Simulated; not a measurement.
# VClO, settings compared

The command:

```bash
dft run input.yaml --threads 1 --pin off --max-ram 2560MiB --backend cpu --events-out ev --progress --plain --runs-dir out
```

input.yaml:

```yaml
crystal:
  lattice:
    - [3.676308, -0.068809, -7.7e-05]
    - [-0.061609, 3.342419, 0.108356]
    - [-0.000171, 0.270089, 8.298885]
  atoms:
    - { symbol: V, position: [0.264574, 0.261186, 0.124185], spin: 1.7 }
    - { symbol: V, position: [0.784242, 0.718221, 0.886488], spin: 1.3 }
    - { symbol: O, position: [0.250267, 0.778989, 0.961204] }
    - { symbol: O, position: [0.768818, 0.28377, 0.031121] }
    - { symbol: Cl, position: [0.198803, 0.738339, 0.335869] }
    - { symbol: Cl, position: [0.751915, 0.251219, 0.690269] }
kpoints:
  mp_grid: { grid: [5, 5, 2], shift: [0.5, 0.5, 0.0] }
magnetization:
  spin_polarized: true
scf:
  occupations: { method: fermi_dirac }
hamiltonian:
  pseudopotentials: { kind: paw }
  xc: r2scan
basis:
  ecutwfc: 500
output:
  forces: true
  stress: true
  eigenvalues: true
  write_density: true
  write_potential: true
  elf: true
  volumetric_format: npy
```

Origin of the cell: a cell with some sites substituted, so it need not be a known compound.

The smearing width isn't typed, so it takes its default of 0.1 eV.

Output of this run (shortened):

```
SCF iter   1: F=—  HF=-9146.538442 eV  Δρ=7.62e-2  dr2=2.93e1  dr2_τ=2.46e-1  dr2_m=9.86e-1  M=3.911 μB ∫|m|=4.091 μB
SCF iter   2: F=—  HF=-9146.791038 eV  Δρ=3.18e-2  dr2=1.34e1  dr2_τ=2.62e-2  dr2_m=3.17e-2  M=4.000 μB ∫|m|=4.216 μB  κ⁻¹=1.0e0(r=1)
SCF iter   3: F=—  HF=-9146.220579 eV  Δρ=1.57e-2  dr2=3.37e0  dr2_τ=9.00e-3  dr2_m=3.40e-2  M=4.000 μB ∫|m|=4.202 μB  κ⁻¹=6.0e-2(r=2)
SCF iter   4: F=—  HF=-9145.861607 eV  Δρ=1.28e-2  dr2=1.40e0  dr2_τ=7.51e-3  dr2_m=5.08e-3  M=4.000 μB ∫|m|=4.217 μB  defer=28  κ⁻¹=1.1e-2(r=3)
SCF iter   5: F=—  HF=-9145.730952 eV  Δρ=8.10e-3  dr2=5.94e-1  dr2_τ=2.51e-3  dr2_m=1.57e-3  M=4.000 μB ∫|m|=4.278 μB  defer=28  κ⁻¹=4.0e-3(r=4)
[… 21 lines left out …]
SCF iter  27: F=—  HF=-9145.788108 eV  Δρ=5.51e-6  dr2=3.23e-7  dr2_τ=9.77e-10  dr2_m=1.33e-9  M=4.000 μB ∫|m|=4.221 μB  defer=4  κ⁻¹=2.6e-2(r=3)
SCF iter  28: F=—  HF=-9145.788108 eV  Δρ=6.16e-6  dr2=2.49e-7  dr2_τ=9.77e-10  dr2_m=2.05e-9  M=4.000 μB ∫|m|=4.221 μB  defer=4  κ⁻¹=6.9e-3(r=4)
SCF iter  29: F=—  HF=-9145.788108 eV  Δρ=4.59e-6  dr2=4.15e-8  dr2_τ=6.37e-10  dr2_m=6.02e-9  M=4.000 μB ∫|m|=4.221 μB  defer=4  κ⁻¹=3.3e-3(r=5)
SCF iter  30: F=—  HF=-9145.788108 eV  Δρ=2.09e-6  dr2=2.27e-8  dr2_τ=1.35e-10  dr2_m=1.74e-10  M=4.000 μB ∫|m|=4.221 μB  defer=4  κ⁻¹=1.3e-3(r=6)
SCF iter  31: F=-9145.788108 eV  HF=-9145.788108 eV  Δρ=2.51e-6  dr2=2.12e-8  dr2_τ=9.88e-11  dr2_m=5.69e-10  M=4.000 μB ∫|m|=4.221 μB
SCF 1 converged in 31 iterations: F = -9145.788108 eV  dr2 = 2.12e-8
this state was not tested for a lower state beside it, because the mixer in use, unlike msr1, does not test its closes by its own steps (another_mixer; see scf.mixing.algorithm and scf.lower_state_search)
SCF converged after 31 iterations
Magnetization: 4.0000 μB (28.0000 up, 24.0000 down)
Absolute magnetization: 4.2231 μB (∫|ρ↑−ρ↓|, with the PAW one-centre terms)
Spin contamination: 0.0330 ħ² per cell (⟨S²⟩ above its minimum at these occupations)
Per-site moments (μB) at R_I (Å): [(1.665367, 0.817385), (1.340944, 0.752124), (-0.039578, 0.755177), (-0.014007, 0.752124), (-0.003343, 0.991411), (0.001188, 0.960752)]
Free energy (F): -9145.788108 eV
Harris-Foulkes:  -9145.788108 eV  (|F-HF|=1.43e-8)
Internal energy: -9145.722551 eV  (E = F + TS)
E sigma→0 (E₀):  -9145.755330 eV
Entropy (-TS):   -0.065556 eV (-10.926 meV/atom)
Fermi energy:    6.867748 eV
--- Per-component energies (eV) ---
  E_band       = -655.232146
  E_kinetic    = 1344.197307
  E_local      = -6850.880455  (includes V_loc(G=0)·N_el)
  E_nonlocal   = 65.374676
  E_hartree    = 3028.337379
  E_xc         = -606.832097
  E_vxc        = -846.216194  (∫ρ·V_xc dr)
  E_paw        = -3898.692560  (= ΣΔE_a)
  E_vpaw       = -476.221294  (= ΣTr[D̂ρ^β])
  E_aug_tail   = 0.002423  (compensation charges beyond the density's cutoff)
  E_vtau       = 51.838815  (kinetic-family band-sum trace: ∫τ·v_τ [+ j·A + Jᵃ·Aᵃ] dr)
  E_ewald      = -2226.360968
  E_core_change = -0.868257  (= ΣΔE_core)
[… 5 lines left out …]
  atom   2  V     -0.984034     2.304920    -0.626444
  atom   3  O      1.504410    -0.064488     0.318903
  atom   4  O     -0.614659    -2.242404     2.146847
  atom   5  Cl     0.268691    -0.128558    -0.797011
  atom   6  Cl     0.023426     0.209137    -0.669487
  max |Σ_I F_I| component: 4.00e-5 eV/Å
--- Stress (GPa, compression-positive) ---
        0.810168       2.071731       1.050203
        2.071757       3.278083      -6.030665
        1.050129      -6.030682       0.329150
  P = ⅓ Tr σ = 1.4725 GPa (14.725 kbar)
```

The same input was run again with these changes:

1. `scf.occupations.method` fermi_dirac → cold; `scf.occupations.width` default → 0.001; `kpoints.mp_grid.shift` [0.5, 0.5, 0.0] → [0.5, 0.5, 0.5]
2. `basis.ecutwfc` 500 → "800 eV"; `scf.initial_density.chi_scale` default → 0.1; `kpoints.mp_grid.grid` [5, 5, 2] → [6, 6, 2]
3. `scf.occupations.method` fermi_dirac → gaussian; `scf.occupations.width` default → 0.2

```
 run        end  SCF iterations  P (GPa)  max force component (eV/Å)  moment (μB)  ΔE(σ→0) (meV/atom)
base  converged              31     1.47                       2.305         4.00                   0
   1  converged              30     1.54                       2.417         4.00               -0.02
   2  converged              31     1.46                       2.315         4.00               -3.42
   3  converged              31     1.48                       2.334         4.00               -0.08
```

Energies are compared only where functional, datasets, charge and starting cell are the same.

Caveats of the base run: one start, so the magnetic state may not be the lowest; the k mesh is coarse if the cell is a metal.

Run 3: wide smearing.

Time of the base run: 69 s of wall time on 1 CPU thread(s) of a shared host, from the program's own first density.
